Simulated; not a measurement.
What DFT gives for TaInS2

```
Ta S In
1.0
     1.66026    2.87566    0.00000
    -1.66026    2.87566    0.00000
     0.00000    0.00000   17.51882
Ta S In
2 4 2
Direct
  0.33330 0.33340 0.25000
  0.66660 0.66670 0.75000
  0.00000 0.00000 0.16000
  0.00000 0.00000 0.66000
  0.00000 0.00000 0.34000
  0.00000 0.00000 0.84000
  0.00000 0.00000 0.00000
  0.00000 0.00000 0.50000
```

Method: PBE, no spin polarisation; PAW, plane waves to 420 eV, 12×12×2 Γ-centred mesh, fermi-dirac occupations (width 0.1 eV), atoms fixed.

Q: Which atom feels the largest force, and which way?

A: The largest is on S3 (and as large on other atoms): 0.39 eV/Å, components (0.00, 0.00, 0.39). It makes 51° with the line to a nearest neighbour, Ta1 at 2.48 Å.

Q: Give the Bader charges.

A: Bader charges in e: Ta +1.61, In +0.36, S -0.98. In the mean Ta gives up most and S takes most.

Q: Is it stable against the elements?

A: -0.88 eV an atom against the elements' usual phases (free molecules for gases, crystals otherwise, with no correction for O₂ or N₂), so it is bound against them; other compounds may still compete. Relaxing would lower it.

Q: Describe some of the short contacts.

A: Ta–S at 2.48 Å: least valence density 0.51 e/Å³ and ELF 0.32 there. S–In at 2.80 Å: least valence density 0.25 e/Å³ and ELF 0.24 there. Both are smooth PAW fields, read partly inside the augmentation spheres.

Q: Metal or insulator?

A: It is a metal, with about 2.9 states/eV a cell as the mean within 0.25 eV of the Fermi level, mostly Ta d (46 %), S p (17 %) and In p (17 %).

Origin: a known structure type with other elements, at an estimated volume, so it need not be a known compound. Caveats: many states at the Fermi level without spin polarisation, so a magnetic state may lie lower.

Cost: the run behind this (8 atoms in its input) took 72 s of wall time on one thread (processor not recorded). The program was a development build.
